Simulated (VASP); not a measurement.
# BaTiO₃: transport in the constant relaxation-time approximation

BaTiO₃, P4mm (no. 99), 5 atoms in the cell. LDA, Boltzmann transport, constant relaxation time; PAW potentials Ba_sv, Ti_sv, O (LDA set).

Dense mesh (KPOINTS_ELPH): 32 × 32 × 32.

## Input

INCAR:
```
  PREC = Accurate
  ENCUT = 640
  EDIFF = 1E-8
  LREAL = F
  LASPH = T
  LWAVE = F
  LCHARG = F
  ALGO = Normal
  NELM = 100
  ISMEAR = 0
  SIGMA = 0.01
  EFERMI = MIDGAP
  GGA = CA
  ELPH_MODE = TRANSPORT
  ELPH_SCATTERING_APPROX = CRTA
  TRANSPORT_RELAXATION_TIME = 1E-14
  ELPH_ISMEAR = -24
  ELPH_SELFEN_TEMPS = 300 500 700 900
  ELPH_SELFEN_CARRIER_DEN = -1e20 -1e19 -1e18 -1e17 1e17 1e18 1e19 1e20
  TRANSPORT_NEDOS = 5001
  ELPH_FERMI_NEDOS = 5001
  KPAR = 4
  ELPH_NBANDS = 36
```

KPOINTS:
```
Automatic mesh
0
Gamma
  8 8 8
  0 0 0
```

KPOINTS_ELPH:
```
Automatic mesh
0
Gamma
  32 32 32
  0 0 0
```

POSCAR:
```
BaTiO3
1.0
    3.9998000000      0.0000000000      0.0000000000
    0.0000000000      3.9998000000      0.0000000000
    0.0000000000      0.0000000000      4.0180000000
Ba Ti O
1 1 3
Direct
    0.0000000000      0.0000000000      0.0000000000
    0.5000000000      0.5000000000      0.4900000000
    0.0000000000      0.5000000000      0.5170000000
    0.5000000000      0.0000000000      0.5170000000
    0.5000000000      0.5000000000      0.0190000000
```

Commands:
```
cat potpaw_LDA.64/Ba_sv/POTCAR potpaw_LDA.64/Ti_sv/POTCAR potpaw_LDA.64/O/POTCAR > POTCAR
mpirun -np 4 vasp_std > vasp.out
```

## Result

- Electron mobility at 300 K (cm^2/(V s)): 51
- Hole mobility at 300 K (cm^2/(V s)): 17
- Electrons less holes for that mobility (10^18 cm^-3): 0.10
- Holes less electrons for that mobility (10^18 cm^-3): 0.10
- Seebeck coefficient under electron doping at 300 K (uV/K): -682
- Seebeck coefficient under hole doping at 300 K (uV/K): 816

Transport by carrier density, chemical potential or approximation:

| approximation | T (K) | electrons less holes (cm^-3) | conductivity (S/m) | mobility (cm^2/(V s)) | Seebeck (uV/K) |
|---|---|---|---|---|---|
| CRTA | 300 | -1.00e+20 | 2.45e+04 | 15.3 | 238.2 |
| CRTA | 300 | -1.00e+19 | 2.63e+03 | 16.4 | 421.1 |
| CRTA | 300 | -1.00e+18 | 265 | 16.5 | 617.7 |
| CRTA | 300 | -1.00e+17 | 26.5 | 16.6 | 815.7 |
| CRTA | 300 | 1.00e+17 | 82.2 | 51.3 | -681.9 |
| CRTA | 300 | 1.00e+18 | 819 | 51.1 | -484.0 |
| CRTA | 300 | 1.00e+19 | 7.98e+03 | 49.8 | -290.5 |
| CRTA | 300 | 1.00e+20 | 6.95e+04 | 43.4 | -127.8 |

Limits: Conductivity, mobility and heat conductivity scale with the typed relaxation time, here the same at all temperatures, so the change of scattering with temperature is missing; runs without spin-orbit coupling miss its shifts and splittings of the bands, which are large with heavy elements; mobilities and Seebeck coefficients hold at a net 1e+17 electrons or 1e+17 holes per cm3, the lowest densities typed.

VASP 6.6.1 took 857 s on 4 cores (Intel Xeon 6975P-C (Granite Rapids)), a shared host.
